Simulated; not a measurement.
# Ga2SbAs: how the settings move a single-point run

Aim: see which settings change the result for Ga2SbAs, by how much, and at what cost. The cell is built on a prototype (ordering on zincblende) and needn't be the phase found in nature.

Program: an electronic-structure code. Level of theory: reference: DFT, PBE, plane waves, PAW. These are calculated values, not measurements.

## (1) The system as given

It takes space group R3m (No. 160, trigonal). The conventional cell has a = 4.181 Å, b = 4.181 Å, c = 20.464 Å, α = 90.00°, β = 90.00°, γ = 120.00°. As (site symmetry 3m) has 4 Ga at 2.45 to 2.53 Å as nearest neighbours. Sb (site symmetry 3m) is surrounded by 4 Ga at 2.60 to 2.65 Å. Around Ga (site symmetry 3m) lie 3 As at 2.53 Å and 1 Sb at 2.65 Å. Ga (site symmetry 3m) is surrounded by 1 As at 2.45 Å and 3 Sb at 2.60 Å.

Structure file:

```cif
data_structure
_symmetry_space_group_name_H-M 'P 1'
_symmetry_Int_Tables_number 1
_cell_length_a 7.2359
_cell_length_b 7.2359
_cell_length_c 7.2359
_cell_angle_alpha 33.582
_cell_angle_beta 33.582
_cell_angle_gamma 33.582
_cell_volume 103.25
loop_
_atom_site_label
_atom_site_type_symbol
_atom_site_fract_x
_atom_site_fract_y
_atom_site_fract_z
_atom_site_occupancy
As1 As 0.00014 0.00014 0.00014 1
Sb1 Sb 0.50008 0.50008 0.50008 1
Ga1 Ga 0.62976 0.62976 0.62976 1
Ga2 Ga 0.12002 0.12002 0.12002 1
```

## (2) Baseline

input.yaml reads:

```yaml
crystal:
  lattice:
    - [2.0903020111, 1.2068364288, 6.821454356]
    - [-2.0903020111, 1.2068364288, 6.821454356]
    - [0.0, -2.4136728575, 6.821454356]
  atoms:
    - { symbol: As, position: [0.0001419711, 0.0001419711, 0.0001419711] }
    - { symbol: Sb, position: [0.5000814181, 0.5000814181, 0.5000814181] }
    - { symbol: Ga, position: [0.6297570187, 0.6297570187, 0.6297570187] }
    - { symbol: Ga, position: [0.1200195919, 0.1200195919, 0.1200195919] }
kpoints:
  mp_grid: { grid: [6, 6, 6] }
hamiltonian:
  xc: pbe
scf:
  occupations: { method: fermi_dirac, width: 0.02 }
  n_extra_bands: 5
output:
  forces: true
  stress: true
  eigenvalues: true
  write_density: true
  write_potential: true
  elf: true
  volumetric_format: npy
```

Run with:

```sh
dft run input.yaml --threads 4 --pin off --max-ram 3686MiB --backend cpu --events-out ev --progress --plain --runs-dir out
```

The program printed (excerpt; [...] marks lines left out):

```text
Warning: RAYON_NUM_THREADS=4 ignored (pool sized by the plan → 4); use --threads N
[...]
scf.n_extra_bands = 5 over 28 filled bands (N_el = 56.0): the run solves 33 bands
[...]
Pseudopotentials: kind: paw
Pseudopotential: As, paw, valence charge 15, recommended cutoff 420 eV (normal), As.paw
Pseudopotential: Sb, paw, valence charge 15, recommended cutoff 420 eV (normal), Sb.paw
Pseudopotential: Ga, paw, valence charge 13, recommended cutoff 420 eV (normal), Ga.paw
Functional definition: PBE
[...]
Crystal: 4 atoms, lattice volume = 103.249 Å³
Basis set: ecut = 420 eV, 1973 PW (Γ), FFT grids on a1−a2, a2, −a2+a3, exchange–correlation on 60×100×60 points (8 copies of the dense FFT grid, shifted against one another)
Bands: 33, of which v1, the nominal top of the filled ones, is band 28 counted from 1 (27 counted from 0)
Symmetry: 6 space group operations
Space group: R3m (ITA 160), of the structure as read, at distance tolerance 4.7e-5 Å
k-points: 32 of 216 (time reversal used)
[...]
SCF iter   1: F=—  HF=-18907.514803 eV  |F-HF|=—  |Δ(HF+E_count)|=         —  Δρ=2.01e-3  dr2=1.27e-2  ethr=1.77e-3  ⟨swp⟩=6.7  Hψ=4358  notcnv=0
[...]
SCF iter   8: F=-18907.509116 eV  HF=-18907.509116 eV  |F-HF|=4.54e-9  |Δ(HF+E_count)|=   1.56e-7  Δρ=4.11e-6  dr2=1.98e-8  ethr=1.79e-10  ⟨swp⟩=13.0  Hψ=8292  notcnv=0
[...]
SCF converged after 8 iterations
Free energy (F): -18907.509116 eV
[...]
E sigma→0 (E₀):  -18907.508887 eV
Entropy (-TS):   -0.000459 eV (-0.115 meV/atom)
Fermi energy:    8.011417 eV
[...]
--- Forces (eV/Å), atoms counted from 1 ---
  atom   1  As     0.00000000    -0.00000000    -0.05764099
  atom   2  Sb     0.00000000     0.00000000     0.04387664
  atom   3  Ga     0.00000000     0.00000000     0.02053676
  atom   4  Ga     0.00000000    -0.00000000    -0.00676169
[...]
--- Stress (GPa, compression-positive) ---
        2.266718       0.000000       0.000000
        0.000000       2.266718       0.000000
        0.000000       0.000000       2.269696
  P = ⅓ Tr σ = 2.2677 GPa (22.677 kbar)
--- Band table (eV; the first three rows and the last of 32) ---
[...]
```

Wall time 6.5 s (4 threads of Arm Neoverse N1, shared host); peak memory 0.45 GiB.

## (3) Variant: preconditioner resta

input.yaml: that of step 2 with these lines changed.

```diff
@@ -17,2 +17,3 @@
   n_extra_bands: 5
+  mixing: { preconditioner: resta }
 output:
@@ -21,5 +22 @@
   eigenvalues: true
-  write_density: true
-  write_potential: true
-  elf: true
-  volumetric_format: npy
```

Run with:

```sh
dft run input.yaml --threads 4 --pin off --max-ram 3686MiB --backend cpu --events-out ev --progress --plain --runs-dir out
```

The program printed (excerpt; [...] marks lines left out):

```text
Warning: RAYON_NUM_THREADS=4 ignored (pool sized by the plan → 4); use --threads N
[...]
scf.n_extra_bands = 5 over 28 filled bands (N_el = 56.0): the run solves 33 bands
[...]
[... 5 set-up lines as earlier in the session ...]
[...]
Crystal: 4 atoms, lattice volume = 103.249 Å³
Basis set: ecut = 420 eV, 1973 PW (Γ), FFT grids on a1−a3, a2−a3, a3, exchange–correlation on 60×60×100 points (8 copies of the dense FFT grid, shifted against one another)
Bands: 33, of which v1, the nominal top of the filled ones, is band 28 counted from 1 (27 counted from 0)
[... 1 set-up line as earlier in the session ...]
[...]
SCF iter   1: F=—  HF=-18907.514815 eV  |F-HF|=—  |Δ(HF+E_count)|=         —  Δρ=2.01e-3  dr2=1.27e-2  ethr=1.77e-3  ⟨swp⟩=6.6  Hψ=4359  notcnv=0
[...]
SCF iter   8: F=-18907.509116 eV  HF=-18907.509116 eV  |F-HF|=5.66e-9  |Δ(HF+E_count)|=   3.54e-7  Δρ=8.15e-6  dr2=7.02e-8  ethr=1.79e-10  ⟨swp⟩=8.9  Hψ=5121  notcnv=0
[...]
SCF converged after 8 iterations
Free energy (F): -18907.509116 eV
[...]
E sigma→0 (E₀):  -18907.508887 eV
Entropy (-TS):   -0.000459 eV (-0.115 meV/atom)
Fermi energy:    8.011437 eV
[...]
--- Forces (eV/Å), atoms counted from 1 ---
  atom   1  As     0.00000000    -0.00000000    -0.05764695
  atom   2  Sb     0.00000000     0.00000000     0.04388714
  atom   3  Ga     0.00000000     0.00000000     0.02054400
  atom   4  Ga     0.00000000    -0.00000000    -0.00675765
[...]
--- Stress (GPa, compression-positive) ---
        2.266650       0.000000      -0.000000
        0.000000       2.266650       0.000000
        0.000000       0.000000       2.269635
  P = ⅓ Tr σ = 2.2676 GPa (22.676 kbar)
--- Band table (eV; the first three rows and the last of 32) ---
[...]
```

Wall time 4.6 s (4 threads of Arm Neoverse N1, shared host); peak memory 0.43 GiB.

Energy and cycle count are those of the reference, so the change (mixing) left the result and the number of cycles as they were.

## (4) Variant: n_extra_bands 1

input.yaml: that of step 2 with these lines changed.

```diff
@@ -16,3 +16,3 @@
   occupations: { method: fermi_dirac, width: 0.02 }
-  n_extra_bands: 5
+  n_extra_bands: 1
 output:
@@ -21,5 +21 @@
   eigenvalues: true
-  write_density: true
-  write_potential: true
-  elf: true
-  volumetric_format: npy
```

Run with:

```sh
dft run input.yaml --threads 4 --pin off --max-ram 3686MiB --backend cpu --events-out ev --progress --plain --runs-dir out
```

The program printed (excerpt; [...] marks lines left out):

```text
Warning: RAYON_NUM_THREADS=4 ignored (pool sized by the plan → 4); use --threads N
[...]
scf.n_extra_bands = 1 over 28 filled bands (N_el = 56.0): the run solves 29 bands
[...]
[... 5 set-up lines as earlier in the session ...]
[...]
Crystal: 4 atoms, lattice volume = 103.249 Å³
Basis set: ecut = 420 eV, 1973 PW (Γ), FFT grids on a1−a3, a2−a3, a3, exchange–correlation on 60×60×100 points (8 copies of the dense FFT grid, shifted against one another)
Bands: 29, of which v1, the nominal top of the filled ones, is band 28 counted from 1 (27 counted from 0)
[... 1 set-up line as earlier in the session ...]
[...]
SCF iter   1: F=—  HF=-18907.515034 eV  |F-HF|=—  |Δ(HF+E_count)|=         —  Δρ=1.97e-3  dr2=1.25e-2  ethr=1.77e-3  ⟨swp⟩=6.0  Hψ=3795  notcnv=0
[...]
SCF iter   8: F=-18907.509116 eV  HF=-18907.509116 eV  |F-HF|=3.06e-9  |Δ(HF+E_count)|=   2.14e-7  Δρ=5.33e-6  dr2=2.44e-8  ethr=1.79e-10  ⟨swp⟩=5.7  Hψ=4308  notcnv=0
[...]
SCF converged after 8 iterations
Free energy (F): -18907.509116 eV
[...]
E sigma→0 (E₀):  -18907.508887 eV
Entropy (-TS):   -0.000459 eV (-0.115 meV/atom)
Fermi energy:    8.011405 eV
[...]
--- Forces (eV/Å), atoms counted from 1 ---
  atom   1  As     0.00000000    -0.00000000    -0.05764600
  atom   2  Sb    -0.00000000     0.00000000     0.04388031
  atom   3  Ga     0.00000000     0.00000000     0.02053758
  atom   4  Ga     0.00000000    -0.00000000    -0.00675956
[...]
--- Stress (GPa, compression-positive) ---
        2.266728       0.000000       0.000000
       -0.000000       2.266728       0.000000
        0.000000       0.000000       2.269720
  P = ⅓ Tr σ = 2.2677 GPa (22.677 kbar)
--- Band table (eV; the first three rows and the last of 32) ---
[...]
```

Run time: 5 s. Hardware: 4 threads of Arm Neoverse N1, shared host; peak memory 0.44 GiB.

Energy and cycle count are those of the reference, so the change (band count) left the result and the number of cycles as they were.

## (5) Changed: dispersion d3bj

input.yaml: that of step 2 with these lines changed.

```diff
@@ -14,2 +14,3 @@
   xc: pbe
+  dispersion: d3bj
 scf:
@@ -21,5 +22 @@
   eigenvalues: true
-  write_density: true
-  write_potential: true
-  elf: true
-  volumetric_format: npy
```

Run with:

```sh
dft run input.yaml --threads 4 --pin off --max-ram 3686MiB --backend cpu --events-out ev --progress --plain --runs-dir out
```

The program printed (excerpt; [...] marks lines left out):

```text
Warning: RAYON_NUM_THREADS=4 ignored (pool sized by the plan → 4); use --threads N
[...]
scf.n_extra_bands = 5 over 28 filled bands (N_el = 56.0): the run solves 33 bands
[...]
[... 5 set-up lines as earlier in the session ...]
[...]
Crystal: 4 atoms, lattice volume = 103.249 Å³
Basis set: ecut = 420 eV, 1973 PW (Γ), FFT grids on a1−a3, a2−a3, a3, exchange–correlation on 60×60×100 points (8 copies of the dense FFT grid, shifted against one another)
Bands: 33, of which v1, the nominal top of the filled ones, is band 28 counted from 1 (27 counted from 0)
[... 1 set-up line as earlier in the session ...]
[...]
SCF iter   1: F=—  HF=-18908.814544 eV  |F-HF|=—  |Δ(HF+E_count)|=         —  Δρ=2.01e-3  dr2=1.27e-2  ethr=1.77e-3  ⟨swp⟩=6.6  Hψ=4359  notcnv=0
[...]
SCF iter   8: F=-18908.808846 eV  HF=-18908.808846 eV  |F-HF|=2.07e-9  |Δ(HF+E_count)|=   1.23e-7  Δρ=4.51e-6  dr2=2.28e-8  ethr=1.79e-10  ⟨swp⟩=9.1  Hψ=5069  notcnv=0
[...]
SCF converged after 8 iterations
Free energy (F): -18908.808846 eV
[...]
E sigma→0 (E₀):  -18908.808616 eV
Entropy (-TS):   -0.000459 eV (-0.115 meV/atom)
Fermi energy:    8.011422 eV
[...]
--- Forces (eV/Å), atoms counted from 1 ---
  atom   1  As     0.00000000    -0.00000000    -0.05633734
  atom   2  Sb     0.00000000     0.00000000     0.04336036
  atom   3  Ga     0.00000000     0.00000000     0.02029277
  atom   4  Ga     0.00000000    -0.00000000    -0.00730347
[...]
--- Stress (GPa, compression-positive) ---
        0.070521       0.000000       0.000000
        0.000000       0.070521      -0.000000
        0.000000      -0.000000       0.066063
  P = ⅓ Tr σ = 0.0690 GPa (0.690 kbar)
--- Band table (eV; the first three rows and the last of 32) ---
[...]
```

Wall time 4.5 s (4 threads of Arm Neoverse N1, shared host); peak memory 0.43 GiB.

The energy moves by -324.9 meV/atom, nearly all of it the dispersion term itself (-324.9 meV/atom); that offset belongs to the model and is no gain or loss of stability; the pressure goes from 2.3 to 0.1 GPa.

## (6) Changed: preconditioner kerker

input.yaml: that of step 2 with these lines changed.

```diff
@@ -17,2 +17,3 @@
   n_extra_bands: 5
+  mixing: { preconditioner: kerker }
 output:
@@ -21,5 +22 @@
   eigenvalues: true
-  write_density: true
-  write_potential: true
-  elf: true
-  volumetric_format: npy
```

Run with:

```sh
dft run input.yaml --threads 4 --pin off --max-ram 3686MiB --backend cpu --events-out ev --progress --plain --runs-dir out
```

The program printed (excerpt; [...] marks lines left out):

```text
Warning: RAYON_NUM_THREADS=4 ignored (pool sized by the plan → 4); use --threads N
[...]
scf.n_extra_bands = 5 over 28 filled bands (N_el = 56.0): the run solves 33 bands
[...]
[... 5 set-up lines as earlier in the session ...]
[...]
Crystal: 4 atoms, lattice volume = 103.249 Å³
Basis set: ecut = 420 eV, 1973 PW (Γ), FFT grids on a1−a3, a2−a3, a3, exchange–correlation on 60×60×100 points (8 copies of the dense FFT grid, shifted against one another)
Bands: 33, of which v1, the nominal top of the filled ones, is band 28 counted from 1 (27 counted from 0)
[... 1 set-up line as earlier in the session ...]
[...]
the search or the solves at the SCF's close seem to have found levels that the self-consistency loop had missed (the run counts 1). By its estimate they hold under 1e-12 electrons; where the run keeps them, the occupations were computed again with them
[...]
SCF converged after 11 iterations
Free energy (F): -18907.509116 eV
[...]
E sigma→0 (E₀):  -18907.508887 eV
Entropy (-TS):   -0.000459 eV (-0.115 meV/atom)
Fermi energy:    8.011355 eV
[...]
--- Forces (eV/Å), atoms counted from 1 ---
  atom   1  As     0.00000000    -0.00000000    -0.05769003
  atom   2  Sb    -0.00000000     0.00000000     0.04390519
  atom   3  Ga     0.00000000     0.00000000     0.02061063
  atom   4  Ga     0.00000000    -0.00000000    -0.00681394
[...]
--- Stress (GPa, compression-positive) ---
        2.266924       0.000000       0.000000
        0.000000       2.266924       0.000000
        0.000000       0.000000       2.269969
  P = ⅓ Tr σ = 2.2679 GPa (22.679 kbar)
--- Band table (eV; the first three rows and the last of 32) ---
[...]
```

It took 6.7 s on 4 threads of Arm Neoverse N1, shared host; peak memory 0.45 GiB.

The changed mixing doesn't alter the result here (within 0.5 meV/atom).

## (7) Changing settings: occupations.method gaussian, occupations.width 0.2

input.yaml: that of step 2 with these lines changed.

```diff
@@ -15,3 +15,3 @@
 scf:
-  occupations: { method: fermi_dirac, width: 0.02 }
+  occupations: { method: gaussian, width: 0.2 }
   n_extra_bands: 5
@@ -21,5 +21 @@
   eigenvalues: true
-  write_density: true
-  write_potential: true
-  elf: true
-  volumetric_format: npy
```

Run with:

```sh
dft run input.yaml --threads 4 --pin off --max-ram 3686MiB --backend cpu --events-out ev --progress --plain --runs-dir out
```

The program printed (excerpt; [...] marks lines left out):

```text
Warning: RAYON_NUM_THREADS=4 ignored (pool sized by the plan → 4); use --threads N
[...]
scf.n_extra_bands = 5 over 28 filled bands (N_el = 56.0): the run solves 33 bands
[...]
[... 5 set-up lines as earlier in the session ...]
[...]
Crystal: 4 atoms, lattice volume = 103.249 Å³
Basis set: ecut = 420 eV, 1973 PW (Γ), FFT grids on a1−a3, a2−a3, a3, exchange–correlation on 60×60×100 points (8 copies of the dense FFT grid, shifted against one another)
Bands: 33, of which v1, the nominal top of the filled ones, is band 28 counted from 1 (27 counted from 0)
[... 1 set-up line as earlier in the session ...]
[...]
the search or the solves at the SCF's close seem to have found levels that the self-consistency loop had missed (the run counts 1). By its estimate they hold under 1e-12 electrons; where the run keeps them, the occupations were computed again with them
[...]
SCF converged after 10 iterations
Free energy (F): -18907.511721 eV
[...]
E sigma→0 (E₀):  -18907.509212 eV
Entropy (-TS):   -0.005017 eV (-1.254 meV/atom)
Fermi energy:    8.011912 eV
[...]
--- Forces (eV/Å), atoms counted from 1 ---
  atom   1  As    -0.00000000    -0.00000000    -0.07314586
  atom   2  Sb     0.00000000     0.00000000     0.05665853
  atom   3  Ga     0.00000000     0.00000000     0.04309541
  atom   4  Ga     0.00000000    -0.00000000    -0.02657367
[...]
--- Stress (GPa, compression-positive) ---
        2.297098       0.000000      -0.000000
        0.000000       2.297098      -0.000000
        0.000000      -0.000000       2.284421
  P = ⅓ Tr σ = 2.2929 GPa (22.929 kbar)
--- Band table (eV; the first three rows and the last of 32) ---
[...]
```

Wall time 6.4 s (4 threads of Arm Neoverse N1, shared host); peak memory 0.45 GiB.

Changing the smearing leaves the energy as it was (-0.1 meV/atom).

## (8) Variant: occupations.width 0.001

input.yaml: that of step 2 with these lines changed.

```diff
@@ -15,3 +15,3 @@
 scf:
-  occupations: { method: fermi_dirac, width: 0.02 }
+  occupations: { method: fermi_dirac, width: 0.001 }
   n_extra_bands: 5
@@ -21,5 +21 @@
   eigenvalues: true
-  write_density: true
-  write_potential: true
-  elf: true
-  volumetric_format: npy
```

Run with:

```sh
dft run input.yaml --threads 4 --pin off --max-ram 3686MiB --backend cpu --events-out ev --progress --plain --runs-dir out
```

The program printed (excerpt; [...] marks lines left out):

```text
Warning: RAYON_NUM_THREADS=4 ignored (pool sized by the plan → 4); use --threads N
[...]
scf.n_extra_bands = 5 over 28 filled bands (N_el = 56.0): the run solves 33 bands
[...]
[... 5 set-up lines as earlier in the session ...]
[...]
Crystal: 4 atoms, lattice volume = 103.249 Å³
Basis set: ecut = 420 eV, 1973 PW (Γ), FFT grids on a1−a3, a2−a3, a3, exchange–correlation on 60×60×100 points (8 copies of the dense FFT grid, shifted against one another)
Bands: 33, of which v1, the nominal top of the filled ones, is band 28 counted from 1 (27 counted from 0)
[... 1 set-up line as earlier in the session ...]
[...]
SCF iter   1: F=—  HF=-18907.514563 eV  |F-HF|=—  |Δ(HF+E_count)|=         —  Δρ=2.02e-3  dr2=1.27e-2  ethr=1.77e-3  ⟨swp⟩=6.7  Hψ=4366  notcnv=0
[...]
SCF iter   9: F=-18907.508772 eV  HF=-18907.508772 eV  |F-HF|=1.00e-8  |Δ(HF+E_count)|=   4.89e-8  Δρ=3.80e-6  dr2=1.39e-8  ethr=1.79e-10  ⟨swp⟩=9.3  Hψ=4187  notcnv=0
[...]
SCF converged after 9 iterations
Free energy (F): -18907.508772 eV
[...]
E sigma→0 (E₀):  -18907.508765 eV
Entropy (-TS):   -0.000013 eV (-0.003 meV/atom)
Fermi energy:    8.025955 eV
[...]
--- Forces (eV/Å), atoms counted from 1 ---
  atom   1  As     0.00000000    -0.00000000    -0.05344151
  atom   2  Sb     0.00000000     0.00000000     0.03788889
  atom   3  Ga     0.00000000     0.00000000     0.01345944
  atom   4  Ga     0.00000000     0.00000000     0.00213516
[...]
--- Stress (GPa, compression-positive) ---
        2.255881       0.000000       0.000000
        0.000000       2.255881       0.000000
        0.000000       0.000000       2.266722
  P = ⅓ Tr σ = 2.2595 GPa (22.595 kbar)
--- Band table (eV; the first three rows and the last of 32) ---
[...]
```

It took 4.9 s on 4 threads of Arm Neoverse N1, shared host; peak memory 0.43 GiB.

Changing the smearing hardly moves the energy: 0.0 meV/atom.

## (9) Comparison

```
                                                  run     ending                                     energy change  pressure (GPa)  gap (eV)  force (eV/Å)  cycles   time
                                            reference  converged                                                 0             2.3      0.00          0.06       8  6.5 s
                              1: preconditioner resta  converged                                      0.0 meV/atom             2.3      0.00          0.06       8  4.6 s
                                   2: n_extra_bands 1  converged                                      0.0 meV/atom             2.3      0.00          0.06       8    5 s
                                   3: dispersion d3bj  converged  -324.9 meV/atom (offset of the dispersion model)             0.1      0.00          0.06       8  4.5 s
                             4: preconditioner kerker  converged                                      0.0 meV/atom             2.3      0.00          0.06      11  6.7 s
5: occupations.method gaussian, occupations.width 0.2  converged                               -0.1 meV/atom (σ→0)             2.3      0.00          0.07      10  6.4 s
                           6: occupations.width 0.001  converged                                0.0 meV/atom (σ→0)             2.3      0.00          0.05       9  4.9 s
```

Times don't compare one to one where runs were asked for different outputs or read a saved state (see the inputs); cycles may leave out searches for a lower state.

Residual by cycle in the longest SCF loop of each run; runs are numbered as in the table. The quantity is the density residual dr2, in eV.

```
cycle  reference    run 1    run 2    run 3    run 4    run 5    run 6
    1     0.0127   0.0127   0.0125   0.0127   0.0127   0.0111   0.0127
    2    0.00598  0.00451  0.00596  0.00599  0.00599  0.00497   0.0042
    3     7.1e-4   4.3e-4   7.5e-4   7.1e-4  0.00187  0.00146  0.00216
    4     1.1e-4   6.8e-5   1.2e-4   1.1e-4   5.2e-4   4.0e-4   5.3e-4
    5     1.5e-5   1.6e-5   1.6e-5   1.5e-5   1.2e-4   1.0e-4   5.6e-5
    6     1.7e-6   2.3e-6   2.0e-6   1.7e-6   1.7e-5   1.4e-5   1.5e-5
    7     1.9e-7   2.8e-7   2.1e-7   2.0e-7   5.5e-6   4.2e-6   8.6e-7
    8     2.0e-8   7.0e-8   2.4e-8   2.3e-8   1.2e-6   9.6e-7   1.2e-7
    9          -        -        -        -   4.1e-7   3.5e-7   1.4e-8
   10          -        -        -        -   1.2e-7   9.9e-8        -
   11          -        -        -        -   2.0e-8        -        -
```

**Reading.** The pressure spans 0.1 to 2.3 GPa over the reference and the converged variants. Semilocal functionals close small gaps, so the missing gap need not be the real solid's.
